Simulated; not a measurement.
Consider a crystal of TbGe5 in space group I4/mmm (No. 139), with Tb on 2a; Ge on 8f and 2b.

Theory: DFT PBE, scalar-relativistic, plane waves, PAW, and for the lanthanide a 4f-in-core norm-conserving potential. Cutoff 690 eV, Γ-centred mesh, Gaussian smearing, no spin polarisation.

The zero of energy is the elements' standard structures at the same level; no fitted shifts are applied.

**Question.** Which cell and coordinates does it relax to?

**Answer.**

Space group I4/mmm (No. 139). a = 5.447 Å, b = 5.447 Å, c = 9.154 Å, α = 90.00°, β = 90.00°, γ = 90.00°
```tsv
atom	site	symmetry	x	y	z
Tb	2a	4/mmm	0.0000	0.0000	0.0000
Ge	8f	..2/m	0.2500	0.2500	0.2500
Ge	2b	4/mmm	0.5000	0.5000	0.0000
```

Tb has 8 Ge at 2.99 Å; Ge on a site of symmetry 2/m has 4 Ge at 2.72 Å, 2 Ge at 2.99 Å and 2 Tb at 2.99 Å; Ge on a site of symmetry 4/mmm has 8 Ge at 2.99 Å. Another local minimum with the same sites may exist.

**Question.** Where does its energy lie, and is it a metal?

**Answer.** The energy over the elements is −0.05 eV/atom and the gap on the 8×8×8 mesh of the 6-atom cell is 0 eV (a metal).

The last run used Gaussian smearing of 0.10 eV. Symmetry constrained the relaxation, so the result can be a saddle point. Another cell of the same search, in P2_1/m, lies 140 meV/atom lower, so this cell isn't the stable form at this level.

The lanthanide is trivalent by construction, without f bands, f moments or other valences. The reference runs of the other elements, and any phases without the lanthanide, used 420 eV, which shifts energies against them by under 10 meV/atom. The lanthanide's reference is the lowest of its hcp, dhcp and fcc cells.

Run times: 3 of the runs behind this (PBE cell relaxation; inputs of 6 to 12 atoms) needed 4.1 to 19 min of wall time each, on 1 to 4 threads of Intel Xeon at 2.5 GHz (Skylake/Cascade Lake). Launch command of the longest: `dft run input.yaml --threads 4 --pin off --max-ram 11264MiB --backend cpu --events-out ev --progress --plain --runs-dir out`. The hosts were shared, so the times are rough. The program was a development build.
